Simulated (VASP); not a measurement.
# Ru: vibrations from molecular dynamics

Ru, P6_3/mmc (no. 194), 180 atoms in the cell. PBE, molecular dynamics; PAW potentials Ru (PBE set).

Ensemble: NVE; Target temperature (K): 700; Forces from: machine-learned force field; Force field trained on: 36 atoms, 2x2x2 mesh.

## Input

INCAR.step1:
```
SYSTEM = Ru
ML_LMLFF = .True.
ML_MODE = run
IBRION = 0
ISYM = 0
ML_OUTBLOCK = 10
TEBEG = 700
TEEND = 700
MDALGO = 3
LANGEVIN_GAMMA = 10
ISIF = 2
NSW = 3000
POTIM = 4.0
RANDOM_SEED = 949279 0 0
```

INCAR.step2:
```
SYSTEM = Ru
ML_LMLFF = .True.
ML_MODE = run
IBRION = 0
ISYM = 0
ML_OUTBLOCK = 4
TEBEG = 700
TEEND = 700
MDALGO = 1
ANDERSEN_PROB = 0.0
ISIF = 2
NSW = 8192
POTIM = 4.0
RANDOM_SEED = 949279 0 0
```

KPOINTS:
```
k-points
0
Gamma
  1 1 1
```

POSCAR.step1:
```
Ru
1.0
   13.5290000000      0.0000000000      0.0000000000
    0.0000000000     14.0597492256      0.0000000000
    0.0000000000      0.0000000000     12.8457000000
Ru
180
Direct
    0.1000000000      0.0555555555      0.2500000000
    0.1000000000      0.0555555555      0.5833333333
    0.1000000000      0.0555555555      0.9166666667
    0.1000000000      0.3888888889      0.2500000000
    0.1000000000      0.3888888889      0.5833333333
    0.1000000000      0.3888888889      0.9166666667
    0.1000000000      0.7222222222      0.2500000000
    0.1000000000      0.7222222222      0.5833333333
    0.1000000000      0.7222222222      0.9166666667
    0.3000000000      0.0555555555      0.2500000000
    0.3000000000      0.0555555555      0.5833333333
    0.3000000000      0.0555555555      0.9166666667
    0.3000000000      0.3888888889      0.2500000000
    0.3000000000      0.3888888889      0.5833333333
    0.3000000000      0.3888888889      0.9166666667
    0.3000000000      0.7222222222      0.2500000000
    0.3000000000      0.7222222222      0.5833333333
    0.3000000000      0.7222222222      0.9166666667
    0.5000000000      0.0555555555      0.2500000000
    0.5000000000      0.0555555555      0.5833333333
    0.5000000000      0.0555555555      0.9166666667
    0.5000000000      0.3888888889      0.2500000000
    0.5000000000      0.3888888889      0.5833333333
    0.5000000000      0.3888888889      0.9166666667
    0.5000000000      0.7222222222      0.2500000000
    0.5000000000      0.7222222222      0.5833333333
    0.5000000000      0.7222222222      0.9166666667
    0.7000000000      0.0555555555      0.2500000000
    0.7000000000      0.0555555555      0.5833333333
    0.7000000000      0.0555555555      0.9166666667
    0.7000000000      0.3888888889      0.2500000000
    0.7000000000      0.3888888889      0.5833333333
    0.7000000000      0.3888888889      0.9166666667
    0.7000000000      0.7222222222      0.2500000000
    0.7000000000      0.7222222222      0.5833333333
    0.7000000000      0.7222222222      0.9166666667
    0.9000000000      0.0555555555      0.2500000000
    0.9000000000      0.0555555555      0.5833333333
    0.9000000000      0.0555555555      0.9166666667
    0.9000000000      0.3888888889      0.2500000000
    0.9000000000      0.3888888889      0.5833333333
    0.9000000000      0.3888888889      0.9166666667
    0.9000000000      0.7222222222      0.2500000000
    0.9000000000      0.7222222222      0.5833333333
    0.9000000000      0.7222222222      0.9166666667
    0.0000000000      0.2222222222      0.2500000000
    0.0000000000      0.2222222222      0.5833333333
    0.0000000000      0.2222222222      0.9166666667
    0.0000000000      0.5555555555      0.2500000000
    0.0000000000      0.5555555555      0.5833333333
    0.0000000000      0.5555555555      0.9166666667
    0.0000000000      0.8888888889      0.2500000000
    0.0000000000      0.8888888889      0.5833333333
    0.0000000000      0.8888888889      0.9166666667
    0.2000000000      0.2222222222      0.2500000000
    0.2000000000      0.2222222222      0.5833333333
    0.2000000000      0.2222222222      0.9166666667
    0.2000000000      0.5555555555      0.2500000000
    0.2000000000      0.5555555555      0.5833333333
    0.2000000000      0.5555555555      0.9166666667
    0.2000000000      0.8888888889      0.2500000000
    0.2000000000      0.8888888889      0.5833333333
    0.2000000000      0.8888888889      0.9166666667
    0.4000000000      0.2222222222      0.2500000000
    0.4000000000      0.2222222222      0.5833333333
    0.4000000000      0.2222222222      0.9166666667
    0.4000000000      0.5555555555      0.2500000000
    0.4000000000      0.5555555555      0.5833333333
    0.4000000000      0.5555555555      0.9166666667
[... 59 lines left out ...]
    0.8000000000      0.1111111111      0.7500000000
    0.8000000000      0.4444444445      0.0833333333
    0.8000000000      0.4444444445      0.4166666667
    0.8000000000      0.4444444445      0.7500000000
    0.8000000000      0.7777777778      0.0833333333
    0.8000000000      0.7777777778      0.4166666667
    0.8000000000      0.7777777778      0.7500000000
    0.1000000000      0.2777777778      0.0833333333
    0.1000000000      0.2777777778      0.4166666667
    0.1000000000      0.2777777778      0.7500000000
    0.1000000000      0.6111111111      0.0833333333
    0.1000000000      0.6111111111      0.4166666667
    0.1000000000      0.6111111111      0.7500000000
    0.1000000000      0.9444444444      0.0833333333
    0.1000000000      0.9444444444      0.4166666667
    0.1000000000      0.9444444444      0.7500000000
    0.3000000000      0.2777777778      0.0833333333
    0.3000000000      0.2777777778      0.4166666667
    0.3000000000      0.2777777778      0.7500000000
    0.3000000000      0.6111111111      0.0833333333
    0.3000000000      0.6111111111      0.4166666667
    0.3000000000      0.6111111111      0.7500000000
    0.3000000000      0.9444444444      0.0833333333
    0.3000000000      0.9444444444      0.4166666667
    0.3000000000      0.9444444444      0.7500000000
    0.5000000000      0.2777777778      0.0833333333
    0.5000000000      0.2777777778      0.4166666667
    0.5000000000      0.2777777778      0.7500000000
    0.5000000000      0.6111111111      0.0833333333
    0.5000000000      0.6111111111      0.4166666667
    0.5000000000      0.6111111111      0.7500000000
    0.5000000000      0.9444444444      0.0833333333
    0.5000000000      0.9444444444      0.4166666667
    0.5000000000      0.9444444444      0.7500000000
    0.7000000000      0.2777777778      0.0833333333
    0.7000000000      0.2777777778      0.4166666667
    0.7000000000      0.2777777778      0.7500000000
    0.7000000000      0.6111111111      0.0833333333
    0.7000000000      0.6111111111      0.4166666667
    0.7000000000      0.6111111111      0.7500000000
    0.7000000000      0.9444444444      0.0833333333
    0.7000000000      0.9444444444      0.4166666667
    0.7000000000      0.9444444444      0.7500000000
    0.9000000000      0.2777777778      0.0833333333
    0.9000000000      0.2777777778      0.4166666667
    0.9000000000      0.2777777778      0.7500000000
    0.9000000000      0.6111111111      0.0833333333
    0.9000000000      0.6111111111      0.4166666667
    0.9000000000      0.6111111111      0.7500000000
    0.9000000000      0.9444444444      0.0833333333
    0.9000000000      0.9444444444      0.4166666667
    0.9000000000      0.9444444444      0.7500000000
```

Commands (each step's output is kept before the next begins):
```
cat potpaw_PBE.64/Ru/POTCAR > POTCAR
cp ../ML_FF ML_FF
cp INCAR.step1 INCAR
cp POSCAR.step1 POSCAR
mpirun -np 8 vasp_std > vasp.out
cp CONTCAR POSCAR
cp ../ML_FF ML_FF
cp INCAR.step2 INCAR
mpirun -np 8 vasp_std > vasp.out
```

## Result

- Mean frequency (THz): 6.10
- Frequency under which 98 % lie (THz): 8.1
- Mean temperature (K): 660
- Standard error of the mean temperature (K): 0.2
- Spread of the conserved energy (meV/atom): 0.17
- Mean pressure (GPa): 5.90
- First-shell coordination: Ru-Ru 12.0

Course of the run:

| Time (fs) | Temperature (K) | Potential energy less the first (meV/atom) | Conserved energy less the first (meV/atom) |
|---|---|---|---|
| 16 | 625 | 0.0 | 0.00 |
| 2496 | 642 | -2.2 | -0.02 |
| 4976 | 664 | -5.0 | -0.06 |
| 7440 | 706 | -10.4 | -0.09 |
| 10192 | 652 | -3.5 | -0.04 |
| 12672 | 687 | -8.0 | -0.09 |
| 15152 | 640 | -2.0 | -0.04 |
| 17632 | 667 | -5.5 | -0.07 |
| 20112 | 723 | -12.7 | -0.14 |
| 22592 | 625 | 0.0 | -0.05 |
| 25344 | 663 | -4.9 | -0.05 |
| 27808 | 705 | -10.4 | -0.10 |
| 30288 | 670 | -5.8 | -0.08 |
| 32768 | 685 | -7.7 | -0.07 |

Spectrum of the velocities (1/THz):

| Frequency (THz) | Ru |
|---|---|
| 1.5 | 0.0005 |
| 2.5 | 0.0244 |
| 3.5 | 0.0401 |
| 4.5 | 0.1341 |
| 5.5 | 0.2586 |
| 6.5 | 0.2774 |
| 7.5 | 0.2412 |
| 8.5 | 0.0130 |
| 9.5 | 0.0030 |
| 10.5 | 0.0025 |
| 11.5 | 0.0022 |
| 12.5 | 0.0014 |
| 13.5 | 0.0009 |
| 14.5 | 0.0004 |

REPORT:
```
MDALGO =   1
         ANDERSEN_PROB =  0.00000000
               SCALING =       0
                 CNEXP =     9.000   14.000
           RANDOM_SEED =            949279                0                0

   original number of atomic DOF:        537
   number of independent constraints:      0
   number of active DOF:                 537

========================================
         MD step No.       4
========================================

  >Energies
                    E_tot             E_pot             E_kin               EPS                ES
   e_b>   -0.16397590E+04   -0.16542281E+04    0.14469152E+02    0.00000000E+00    0.00000000E+00

  >Temperature
               T_sim     T_inst
   tmprt>    700.000    625.350

  >Thermostat, num. of collisions:                0

           RANDOM_SEED =            949279             4320                0

[... steps left out ...]

========================================
         MD step No.    8192
========================================

  >Energies
                    E_tot             E_pot             E_kin               EPS                ES
   e_b>   -0.16397711E+04   -0.16556121E+04    0.15841016E+02    0.00000000E+00    0.00000000E+00

  >Temperature
               T_sim     T_inst
   tmprt>    700.000    684.641

  >Thermostat, num. of collisions:                0

           RANDOM_SEED =            949279           847361                8
```

REPORT.step1:
```
MDALGO =   3
        LANGEVIN_GAMMA =    10.000
               SCALING =       0
                 CNEXP =     9.000   14.000
           RANDOM_SEED =            949279                0                0

   original number of atomic DOF:        540
   number of independent constraints:      0
   number of active DOF:                 540

  Atomic velocities initialized by STEP_tb

========================================
         MD step No.      10
========================================

  >Energies
                    E_tot             E_pot             E_kin               EPS                ES
   e_b>   -0.16511146E+04   -0.16569630E+04    0.58484095E+01    0.00000000E+00    0.00000000E+00

  >Temperature
               T_sim     T_inst
   tmprt>    700.000    251.361

           RANDOM_SEED =            949279            11880                0

[... steps left out ...]

========================================
         MD step No.    3000
========================================

  >Energies
                    E_tot             E_pot             E_kin               EPS                ES
   e_b>   -0.16398450E+04   -0.16540618E+04    0.14216771E+02    0.00000000E+00    0.00000000E+00

  >Temperature
               T_sim     T_inst
   tmprt>    700.000    611.029

           RANDOM_SEED =            949279           241081                3
```

OSZICAR:
```
4 T=   625. E= -.16397590E+04 F= -.16542281E+04 E0= -.16542281E+04  EK= 0.14469E+02 SP= 0.00E+00 SK= 0.00E+00
      8 T=   717. E= -.16397765E+04 F= -.16563574E+04 E0= -.16563574E+04  EK= 0.16581E+02 SP= 0.00E+00 SK= 0.00E+00
     12 T=   733. E= -.16397819E+04 F= -.16567533E+04 E0= -.16567533E+04  EK= 0.16971E+02 SP= 0.00E+00 SK= 0.00E+00
     16 T=   634. E= -.16397622E+04 F= -.16544245E+04 E0= -.16544245E+04  EK= 0.14662E+02 SP= 0.00E+00 SK= 0.00E+00
     20 T=   595. E= -.16397577E+04 F= -.16535227E+04 E0= -.16535227E+04  EK= 0.13765E+02 SP= 0.00E+00 SK= 0.00E+00
     24 T=   663. E= -.16397740E+04 F= -.16551135E+04 E0= -.16551135E+04  EK= 0.15340E+02 SP= 0.00E+00 SK= 0.00E+00
     28 T=   697. E= -.16397734E+04 F= -.16558926E+04 E0= -.16558926E+04  EK= 0.16119E+02 SP= 0.00E+00 SK= 0.00E+00
     32 T=   680. E= -.16397682E+04 F= -.16554963E+04 E0= -.16554963E+04  EK= 0.15728E+02 SP= 0.00E+00 SK= 0.00E+00
     36 T=   659. E= -.16397694E+04 F= -.16550185E+04 E0= -.16550185E+04  EK= 0.15249E+02 SP= 0.00E+00 SK= 0.00E+00
     40 T=   643. E= -.16397648E+04 F= -.16546312E+04 E0= -.16546312E+04  EK= 0.14866E+02 SP= 0.00E+00 SK= 0.00E+00
[... left out ...]
   6932 T=   688. E= -.16397747E+04 F= -.16557005E+04 E0= -.16557005E+04  EK= 0.15926E+02 SP= 0.00E+00 SK= 0.00E+00
   7144 T=   704. E= -.16397750E+04 F= -.16560670E+04 E0= -.16560670E+04  EK= 0.16292E+02 SP= 0.00E+00 SK= 0.00E+00
   7352 T=   647. E= -.16397688E+04 F= -.16547305E+04 E0= -.16547305E+04  EK= 0.14962E+02 SP= 0.00E+00 SK= 0.00E+00
   7564 T=   655. E= -.16397678E+04 F= -.16549133E+04 E0= -.16549133E+04  EK= 0.15145E+02 SP= 0.00E+00 SK= 0.00E+00
   7772 T=   641. E= -.16397667E+04 F= -.16546002E+04 E0= -.16546002E+04  EK= 0.14834E+02 SP= 0.00E+00 SK= 0.00E+00
   7984 T=   653. E= -.16397680E+04 F= -.16548825E+04 E0= -.16548825E+04  EK= 0.15114E+02 SP= 0.00E+00 SK= 0.00E+00
   8192 T=   685. E= -.16397711E+04 F= -.16556121E+04 E0= -.16556121E+04  EK= 0.15841E+02 SP= 0.00E+00 SK= 0.00E+00
```

OSZICAR.step1:
```
10 T=   251. E= -.16511146E+04 F= -.16569630E+04 E0= -.16569630E+04  EK= 0.58484E+01 SP= 0.00E+00 SK= 0.00E+00
     20 T=   563. E= -.16452387E+04 F= -.16583441E+04 E0= -.16583441E+04  EK= 0.13105E+02 SP= 0.00E+00 SK= 0.00E+00
     30 T=   609. E= -.16415714E+04 F= -.16557464E+04 E0= -.16557464E+04  EK= 0.14175E+02 SP= 0.00E+00 SK= 0.00E+00
     40 T=   609. E= -.16410127E+04 F= -.16551918E+04 E0= -.16551918E+04  EK= 0.14179E+02 SP= 0.00E+00 SK= 0.00E+00
     50 T=   664. E= -.16394390E+04 F= -.16548910E+04 E0= -.16548910E+04  EK= 0.15452E+02 SP= 0.00E+00 SK= 0.00E+00
     60 T=   672. E= -.16384506E+04 F= -.16540756E+04 E0= -.16540756E+04  EK= 0.15625E+02 SP= 0.00E+00 SK= 0.00E+00
     70 T=   716. E= -.16372473E+04 F= -.16539072E+04 E0= -.16539072E+04  EK= 0.16660E+02 SP= 0.00E+00 SK= 0.00E+00
     80 T=   740. E= -.16370987E+04 F= -.16543134E+04 E0= -.16543134E+04  EK= 0.17215E+02 SP= 0.00E+00 SK= 0.00E+00
     90 T=   658. E= -.16379935E+04 F= -.16533109E+04 E0= -.16533109E+04  EK= 0.15317E+02 SP= 0.00E+00 SK= 0.00E+00
    100 T=   648. E= -.16401391E+04 F= -.16552082E+04 E0= -.16552082E+04  EK= 0.15069E+02 SP= 0.00E+00 SK= 0.00E+00
[... left out ...]
   2540 T=   729. E= -.16356736E+04 F= -.16526394E+04 E0= -.16526394E+04  EK= 0.16966E+02 SP= 0.00E+00 SK= 0.00E+00
   2620 T=   761. E= -.16351341E+04 F= -.16528467E+04 E0= -.16528467E+04  EK= 0.17713E+02 SP= 0.00E+00 SK= 0.00E+00
   2690 T=   683. E= -.16392399E+04 F= -.16551413E+04 E0= -.16551413E+04  EK= 0.15901E+02 SP= 0.00E+00 SK= 0.00E+00
   2770 T=   656. E= -.16390481E+04 F= -.16543059E+04 E0= -.16543059E+04  EK= 0.15258E+02 SP= 0.00E+00 SK= 0.00E+00
   2850 T=   668. E= -.16363286E+04 F= -.16518713E+04 E0= -.16518713E+04  EK= 0.15543E+02 SP= 0.00E+00 SK= 0.00E+00
   2920 T=   758. E= -.16359490E+04 F= -.16535909E+04 E0= -.16535909E+04  EK= 0.17642E+02 SP= 0.00E+00 SK= 0.00E+00
   3000 T=   611. E= -.16398450E+04 F= -.16540618E+04 E0= -.16540618E+04  EK= 0.14217E+02 SP= 0.00E+00 SK= 0.00E+00
```

Limits: the forces come from a machine-learned force field (ML_FF) trained on 36 atoms, 2x2x2 mesh in a run that isn't shown, not from a calculation at each step.

VASP 6.6.1 took 177 s on 8 cores (Intel Xeon Platinum 8259CL @ 2.50GHz (Skylake/Cascade Lake)), a shared host.
